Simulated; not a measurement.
Computed with DFT PBE, scalar-relativistic, plane waves, PAW. Settings: cutoff 420 eV, Γ-centred meshes spaced at most about 0.3 Å⁻¹, and about 0.25 Å⁻¹ or finer for metals (2π included), Gaussian smearing. No spin polarisation in the final relaxations.

Temperature and zero-point effects are left out.

Two relaxed structures of CdO:

A.

```cif
data_structure
_symmetry_space_group_name_H-M 'Cmmm'
_symmetry_Int_Tables_number 65
_cell_length_a 6.7215
_cell_length_b 7.9235
_cell_length_c 3.4117
_cell_angle_alpha 90.000
_cell_angle_beta 90.000
_cell_angle_gamma 90.000
_cell_volume 181.70
loop_
_atom_site_label
_atom_site_type_symbol
_atom_site_symmetry_multiplicity
_atom_site_Wyckoff_symbol
_atom_site_fract_x
_atom_site_fract_y
_atom_site_fract_z
_atom_site_occupancy
Cd1 Cd 2 a 0.00000 0.00000 0.00000 1
Cd2 Cd 2 c 0.50000 0.00000 0.50000 1
O1 O 4 g 0.70611 0.00000 0.00000 1
```

B.

```cif
data_structure
_symmetry_space_group_name_H-M 'I-43m'
_symmetry_Int_Tables_number 217
_cell_length_a 6.9570
_cell_length_b 6.9570
_cell_length_c 6.9570
_cell_angle_alpha 90.000
_cell_angle_beta 90.000
_cell_angle_gamma 90.000
_cell_volume 336.72
loop_
_atom_site_label
_atom_site_type_symbol
_atom_site_symmetry_multiplicity
_atom_site_Wyckoff_symbol
_atom_site_fract_x
_atom_site_fract_y
_atom_site_fract_z
_atom_site_occupancy
Cd1 Cd 8 c 0.16775 0.16775 0.16775 1
O1 O 8 c 0.34241 0.34241 0.34241 1
```

Problem. Which form is favoured at zero pressure, and by what margin per atom?

Solution. B is lower, by 269 meV/atom. A has space group Cmmm (No. 65), 22.7 Å³/atom and no gap on its mesh; B has space group I-43m (No. 217), 21.0 Å³/atom and a gap of 0.51 eV. Counting O atoms around Cd (those within 1.25 times the shortest such distance or 1.15 times the sum of covalent radii; a slash parts the counts of unlike sites), A has Cd 2/4 and B has Cd 4. In A, Cd on its first site has 2 O at 1.98 Å; around Cd on its second site lie 4 O at 2.20 Å; O is surrounded by 1 Cd at 1.98 Å and 2 Cd at 2.20 Å. In B, Cd has 1 O at 2.10 Å and 3 O at 2.27 Å; O has 1 Cd at 2.10 Å and 3 Cd at 2.27 Å. Both come from invented guesses. The part of the Crystallography Open Database at hand lists CdO in space group No. 225, which no cell shown has.

No dispersion correction is applied, so the spacing and binding between layers, chains or molecules are poorly described (Cmmm), and this can change margins and order among such cells. Kohn–Sham gaps at this level usually fall short of measured ones. The zero gap of Cmmm may come from the functional, which often closes small gaps. Cells relaxed within their symmetry can be saddle points.

Of two of the runs behind this (PBE cell relaxation; inputs of 4 to 8 atoms), the shorter took 25 s of wall time and the longer 3.5 min, on one thread of Intel Xeon 6975P-C (Granite Rapids) or Intel Xeon Platinum 8488C (Sapphire Rapids). Launch command: `dft run input.yaml --threads 1 --pin off --max-ram 2560MiB --backend cpu --events-out ev --progress --plain --runs-dir out`. The hosts were shared with other jobs. The program was a development build.
